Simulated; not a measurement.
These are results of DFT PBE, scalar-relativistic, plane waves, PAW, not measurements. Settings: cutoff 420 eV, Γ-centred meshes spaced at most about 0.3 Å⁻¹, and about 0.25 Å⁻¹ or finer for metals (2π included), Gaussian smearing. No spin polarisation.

These are static total energies at zero pressure.

Two relaxed structures of Rb₃Li₂:

A.

Space group P4/mmm (No. 123). a = 5.082 Å, b = 5.082 Å, c = 13.227 Å, α = 90.00°, β = 90.00°, γ = 90.00°
| atom | site | symmetry | x | y | z |
| --- | --- | --- | --- | --- | --- |
| Rb | 2h | 4mm | 0.5000 | 0.5000 | 0.1730 |
| Rb | 1d | 4/mmm | 0.5000 | 0.5000 | 0.5000 |
| Li | 1a | 4/mmm | 0.0000 | 0.0000 | 0.0000 |
| Li | 1b | 4/mmm | 0.0000 | 0.0000 | 0.5000 |

B.

Space group Pm-3m (No. 221). a = 7.161 Å, b = 7.161 Å, c = 7.161 Å, α = 90.00°, β = 90.00°, γ = 90.00°
```
atom  site  symmetry       x       y       z
  Rb    3d    4/mm.m  0.5000  0.0000  0.0000
  Li    1b      m-3m  0.5000  0.5000  0.5000
  Li    1a      m-3m  0.0000  0.0000  0.0000
```

Task: Which is lower in energy, and by how much?

Result: A is lower, by 23 meV/atom. A has space group P4/mmm (No. 123), 68.3 Å³/atom and no gap on its mesh; B has space group Pm-3m (No. 221), 73.4 Å³/atom and no gap. Counting all near atoms (those within 1.25 times the shortest distance at each site; a plus sign parts nearer from farther groups; a slash parts the counts of unlike sites), A has Rb 4+2/6+4, Li 4/8+4 and B has Rb 2, Li 6/12+8. The denser one is the lower, and pressure would at first widen the difference. Even the lower one lies +0.28 eV/atom against the reference forms of the elements (uncorrected), so neither is stable at this level. In A, Rb on a site of symmetry 4mm has 4 Li at 4.26 Å, 2 Rb at 4.33–4.58 Å, 4 Rb at 5.08 Å and 4 Li at 5.62 Å; Rb on a site of symmetry 4/mmm is surrounded by 4 Li at 3.59 Å and 2 Rb at 4.33 Å; Li on its first site has 8 Rb at 4.26 Å and 4 Li at 5.08 Å; 1 more site not described. In B, Rb has 2 Li at 3.58 Å, 4 Li at 5.06 Å and 8 Rb at 5.06 Å; Li on its first site is surrounded by 12 Rb at 5.06 Å (long contacts); Li on its second site is surrounded by 6 Rb at 3.58 Å. Both come from invented guesses.

For metals, differences of a few meV/atom aren't resolved. Cells relaxed within their symmetry can be saddle points.
